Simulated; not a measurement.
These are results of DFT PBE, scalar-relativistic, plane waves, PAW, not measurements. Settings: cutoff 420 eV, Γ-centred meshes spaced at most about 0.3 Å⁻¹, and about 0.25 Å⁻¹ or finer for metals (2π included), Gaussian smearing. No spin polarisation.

Each guess is relaxed in cell and atoms at zero pressure, on a coarse mesh first where it starts far from rest and then on a converged one. The steps can't lower the symmetry of the start, but it can rise. Energies are static (0 K, no zero-point motion).

Two unrelaxed guesses for Bi₂TeO₃:

A.

```yaml
crystal:
  lattice:
    - [4.03574, 0.00000, 0.00000]
    - [-2.01787, 3.49505, 0.00000]
    - [0.00000, 0.00000, 8.96521]
  atoms:
    - { symbol: Bi, position: [0.00000, 0.00000, 0.16636] }
    - { symbol: Bi, position: [0.00000, 0.00000, 0.83364] }
    - { symbol: Te, position: [0.00000, 0.00000, 0.50000] }
    - { symbol: O, position: [0.36236, 0.00000, 0.00000] }
    - { symbol: O, position: [0.00000, 0.36236, 0.00000] }
    - { symbol: O, position: [0.63764, 0.63764, 0.00000] }
```

B.

```yaml
crystal:
  lattice:
    - [3.94060, 0.00000, 0.00000]
    - [-1.97030, 3.41266, 0.00000]
    - [0.00000, 0.00000, 9.57226]
  atoms:
    - { symbol: Bi, position: [0.33333, 0.66667, 0.67169] }
    - { symbol: Bi, position: [0.66667, 0.33333, 0.32831] }
    - { symbol: Te, position: [0.00000, 0.00000, 0.00000] }
    - { symbol: O, position: [0.00000, 0.00000, 0.50000] }
    - { symbol: O, position: [0.33333, 0.66667, 0.15693] }
    - { symbol: O, position: [0.66667, 0.33333, 0.84307] }
```

**Question.** Do they relax into the same structure? If not, which is lower?

**Answer.** No. B ends lower, by 0.42 eV/atom. A: P-62m at 21.1 Å³/atom → P-62m at 53.2 Å³/atom; B: P-3m1 at 21.5 Å³/atom → P-3m1 at 24.3 Å³/atom. Counting O or Te atoms around Bi (for each partner element, those within 1.25 times its shortest distance or 1.15 times the sum of covalent radii, where it is the nearest in units of that sum or under 1.3; a plus sign parts groups by distance over the sum of covalent radii), the end of A has Bi 4 and the end of B has Bi 3+3. End of A. Conventional cell: a = 6.514 Å, c = 8.690 Å. Bi has 3 O at 2.13 Å, 1 Bi at 2.84 Å and 1 Te at 2.93 Å; Te has 2 Bi at 2.93 Å; O has 2 Bi at 2.13 Å and 2 O at 2.74 Å. End of B. Conventional cell: a = 3.567 Å, c = 13.258 Å. Around Bi lie 3 O at 2.27 Å and 3 O at 2.63 Å; around Te lie 6 Te at 3.57 Å; around O on a site of symmetry -3m lie 6 Bi at 2.63 Å; 1 more site not described.

Ends held by symmetry can be saddle points. Weakly bound directions are ill-defined at this level, which has no dispersion term (P-3m1, P-62m), and this can change margins and order among such cells. These runs have no spin–orbit coupling, which can matter for Bi and Te.
